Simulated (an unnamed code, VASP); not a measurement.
# Cross-check of Al95N95O (V_Al-O_N) between VASP and the unnamed code, part 2 of 2

One calculation is typed for both programs; each brings its own data sets. How far apart do they land? The cell is taken from a series of runs on this material, whose earlier steps may have relaxed, scaled, displaced or heated it; both programs get it as it stands.

VASP 6.6.1 and the unnamed code.

So far: Starting point; the unnamed code: single point, PBE.

### 3. VASP: single point, PBE

Level of this step: PBE, spin-polarised from a ferromagnetic start; plane waves and PAW (Al, N, O) (VASP).

The same cell, functional, mesh and smearing now go to VASP, with its own data sets.

Lines of VASP's logs that name or quote its potential files are left out.

Contents of INCAR:

```
SYSTEM = Al95N95O
PREC = Accurate
ENCUT = 520
EDIFF = 1E-06
NELM = 200
ISMEAR = -1
SIGMA = 0.01
LREAL = Auto
ALGO = Normal
GGA = PE
NELECT = 767
NBANDS = 517
ISPIN = 2
MAGMOM = -0 -0 0 -0 0 0 0 -0 0 -0 0 0 -0 0 -0 -0 0 0 0 -0 -0 -0 0 0 -0 -0 0 0 0 -0 -0 0 -0 -0 -0 0 -0 -0 -0 0 0 0 -0 0 -0 0 0 0 -0 0 -0 -0 0 0 0 0 -0 0 -0 0 -0 -0 -0 0 0 0 0 -0 0 -0 0 0 -0 0 -0 -0 -0 -0 -0 0 -0 0 0 -0 -0 -0 -0 0 0 0 0 0 0 0 0 0 0 0 0 -0 0 0 0 0.02 -0 0 0 -0 -0 0 -0 -0 0 0 0 0 0 0 0 -0 0 0 0.01 0 0 0 0.22 0.12 0.01 -0 0 0 0.01 -0 0 0 0 0 0 0 0 0 0 0 0 0 -0 0 0 0 0.22 -0 0.01 0 0 0 0 -0 -0 0 0 0 0 -0 0 -0 -0 0 -0 0 -0 0 0 0 0.02 0 0 -0 0 -0 0.01 -0 0 0 0 0 0 0 0 0 0
LORBIT = 11
LWAVE = .FALSE.
LCHARG = .FALSE.
ISIF = 2
NUPDOWN = 1
LASPH = .TRUE.
GGA_COMPAT = .FALSE.
```

Contents of POSCAR:

```
Al95N95O
1.0
   12.5209048466      0.0000000000      0.0000000000
   -6.2604524233     10.8434216755      0.0000000000
    0.0000000000      0.0000000000     15.0539412422
Al N O
95 95 1
Direct
    0.1667969238      0.0834440615      0.1655362500
    0.0839767677      0.1674402074      0.3320462347
    0.1659123761      0.0819274765      0.4987129459
    0.0847272046      0.1674917970      0.6654694720
[... 4 atom lines left out ...]
    0.1690188288      0.3336626167      0.5000447527
[... 16 atom lines left out ...]
    0.3330684522      0.1660385657      0.3316903516
    0.4161086958      0.0819042539      0.4987217277
    0.3347385177      0.1693405853      0.6659669416
[... 3 atom lines left out ...]
    0.3343448703      0.4166805544      0.3344255842
    0.3347975942      0.4167134374      0.6643172113
[... 4 atom lines left out ...]
    0.4174674882      0.5829475074      0.4996075741
[... 10 atom lines left out ...]
    0.5835641538      0.1674331172      0.3320434498
[... 1 atom line left out ...]
    0.5828773707      0.1674764317      0.6654921536
[... 3 atom lines left out ...]
    0.5823937251      0.4166618532      0.3343493192
    0.6647785106      0.3335865856      0.5001024114
    0.5820834136      0.4167303520      0.6643740393
[... 3 atom lines left out ...]
    0.5832831186      0.6664728606      0.3325589891
    0.6655983807      0.5830436939      0.4996536568
    0.5834846820      0.6668685508      0.6658965345
[... 33 atom lines left out ...]
    0.1664924203      0.0830733776      0.2928704069
    0.0849404369      0.1665004340      0.4593906230
    0.1679486403      0.0836866966      0.6250076392
[... 3 atom lines left out ...]
    0.1666623281      0.3330122910      0.2918767155
    0.0822047135      0.4159554547      0.4600057541
    0.1661702624      0.3334145321      0.6270534029
[... 10 atom lines left out ...]
    0.0824510130      0.9156137902      0.4598122081
[... 4 atom lines left out ...]
    0.4166886015      0.0830755301      0.2928722703
    0.4158629258      0.0836734950      0.6250133480
    0.3323192318      0.1645139717      0.7943930840
[... 2 atom lines left out ...]
    0.4158455240      0.3315955098      0.2934078521
    0.3261393805      0.4254606408      0.4564560940
    0.4169479912      0.3336811498      0.6400580422
    0.3324053631      0.4183878317      0.7939674132
[... 2 atom lines left out ...]
    0.4175370231      0.5837326551      0.2917252176
[... 1 atom line left out ...]
    0.4174468270      0.5850542357      0.6269906540
[... 4 atom lines left out ...]
    0.3332682569      0.9156133032      0.4598120647
[... 5 atom lines left out ...]
    0.5816589178      0.1665000673      0.4593964803
[... 4 atom lines left out ...]
    0.6664495120      0.3330210422      0.2918906160
    0.5995150251      0.4254958316      0.4564591730
    0.6673802798      0.3334105557      0.6270747916
    0.5861419930      0.4184062233      0.7939987534
[... 2 atom lines left out ...]
    0.6663007469      0.5837216865      0.2917375245
    0.5843274398      0.6685590181      0.4596486649
    0.6677352175      0.5850611515      0.6270049626
[... 16 atom lines left out ...]
    0.8338215222      0.4159575678      0.4600040111
[... 15 atom lines left out ...]
    0.3203911030      0.1406585388      0.4524720088
```

Contents of KPOINTS:

```
Automatic mesh
0
Gamma
1 1 1
0 0 0
```

The projector-augmented-wave data sets are Al, N and O (PBE family, release 64).

Run with:

```sh
> export OMP_NUM_THREADS=3
> mpirun -np 1 vasp_gam
```

Numbers of over 12 decimals in the logs are rounded to 6 here.

The program printed:

```text
[banner, memory and clock lines left out]
running    1 mpi-ranks, on    1 nodes
[...]
Offloading initialized ...    1 GPUs detected
[...]
LDA part: xc-table for (Slater+PW92), standard interpolation
 POSCAR, INCAR and KPOINTS ok, starting setup
[...]
entering main loop
       N       E                     dE             d eps       ncg     rms          rms(c)
DAV:   1     0.551545395946E+04    0.55155E+04   -0.40678E+05  2076   0.143E+03
DAV:   2    -0.101723667373E+04   -0.65327E+04   -0.61809E+04  2670   0.320E+02
DAV:   3    -0.162141262723E+04   -0.60418E+03   -0.59844E+03  2480   0.100E+02
DAV:   4    -0.163471086332E+04   -0.13298E+02   -0.13240E+02  2464   0.163E+01
DAV:   5    -0.163498197225E+04   -0.27111E+00   -0.27072E+00  2456   0.232E+00BRMIX: very serious problems
 the old and the new charge density differ
 old charge density:   766.00000 new  766.99999
    0.836E+01
DAV:   6    -0.140991020409E+04    0.22507E+03   -0.95267E+02  2408   0.350E+01    0.299E+01
DAV:   7    -0.141025038249E+04   -0.34018E+00   -0.32685E+01  2368   0.734E+00    0.209E+01
DAV:   8    -0.140946684165E+04    0.78354E+00   -0.42713E+00  2592   0.382E+00    0.107E+01
DAV:   9    -0.141087196961E+04   -0.14051E+01   -0.13040E+01  2512   0.278E+00    0.917E+00
[...]
DAV:  25    -0.140980389228E+04   -0.12012E-05   -0.55564E-06  1904   0.327E-03    0.323E-02
DAV:  26    -0.140980389022E+04    0.20549E-05   -0.20392E-06  1440   0.201E-03    0.715E-03
DAV:  27    -0.140980389093E+04   -0.70648E-06   -0.81246E-07  1264   0.138E-03
   1 F= -.14098039E+04 E0= -.14097975E+04  d E =-.126984E-01  mag=     0.9997
```

From OUTCAR (step 3):

```text
 magnetization (x)
# of ion       s       p       d       tot
------------------------------------------
    1       -0.000  -0.000   0.000  -0.000
    2       -0.000  -0.000   0.000  -0.000
    3       -0.000   0.000   0.000   0.000
    4       -0.000  -0.000   0.000  -0.000
    5        0.000   0.000   0.000   0.000
    6       -0.000   0.000   0.000   0.000
[...]
189       -0.000   0.000   0.000   0.000
  190       -0.000   0.000   0.000   0.000
  191       -0.000   0.000   0.000   0.000
--------------------------------------------------
tot          0.017   0.644   0.000   0.662
```

The run ends at a pressure of 0.65 GPa, with forces up to 0.21 eV/Å.

### 4. Comparison

Known differences besides the potentials themselves: VASP starts from the moments at which the unnamed code ended; the cutoff is 420 eV in the unnamed code and 520 eV in VASP (PREC = Accurate, projectors in real space); site moments are counted in spheres of each program's own size. Total energies have different zeros and are not compared.

Both answers:

```
                             quantity  unnamed  VASP  difference
total moment, fixed by the input (μB)    1.00  1.00        0.00
                  moment on N151 (μB)    0.22  0.22       +0.01
                  moment on N127 (μB)    0.21  0.21        0.00
                  moment on N128 (μB)    0.12  0.12        0.00
```

The largest component of a force difference here is 12 meV/Å. The cell carries a charge of -1 e against a uniform background, so its pressure also hangs on how the neutralising background is counted, and in a defect's cell a gap may be the spacing between its levels.

### 5. Outcome

* difference in moment on N151 (single point, PBE): 0.0050 μB

**Reading.** The difference in moment on N151 is 0.0050 μB (single point, PBE). How closely two codes agree says nothing of how well the functional describes the real material.

[Lines on the potential files, build, host, timing and source positions are cut from VASP's logs without a mark.]

[Logs are printed without paths, hosts, clocks, repeated set-up lines and the standing remarks that a program may print on its own settings, such as how far it seeks lower states.]

[Hosts, paths, dates, database ids (printed as entryN), source tags and the programs' standing remarks are cut or masked in the printed files.]

[VASP runs that did not converge can be left out without a line of their own.]
